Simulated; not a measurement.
System: Cs2P3 (parent space group No. 69, strained and rattled), 10 atoms in the cell.

The calculation used PBE, all-electron LAPW, point nucleus (development build).

k-mesh 2×2×2 Γ-centred; Fermi–Dirac smearing of 0.15 eV; no spin polarisation; no spin–orbit coupling.

```xyz
10
Lattice="4.7002 5.1326 0.0273 4.6599 -5.0948 -0.0736 -4.6431 -0.0943 -7.6763" Properties=species:S:1:pos:R:3:forces:R:3 pbc="T T T" pressure_GPa=1.58
Cs    5.2946    1.1535   -2.6392   -0.0238    0.0679    0.0276
Cs    0.6880    1.2008   -2.5746   -0.0794   -0.0634   -0.0002
Cs   -1.7589    1.4788   -6.3782   -0.0312    0.0258   -0.1069
Cs    2.9569    0.7551   -6.5217   -0.0382    0.0685    0.0877
P     1.1572    3.6689   -7.4423   -1.0141    0.0429   -0.3678
P     1.1050    3.6903   -5.3097   -0.7962   -0.0678   -0.0924
P    -0.0542   -1.3912   -5.4160    1.9886   -0.0974   -0.5469
P     0.0501   -1.3978   -7.5747    0.4046   -0.0145    0.0915
P     2.8575   -1.4101   -0.9797    0.1880    0.0501   -0.4669
P     2.9279    3.7439   -4.2767   -0.5982   -0.0121    1.3743
```

Forces are in eV/Å.

- Largest force: 2.065 eV/Å on P7

The k-mesh is coarse, so these values belong to this mesh and can lie far from the converged ones.
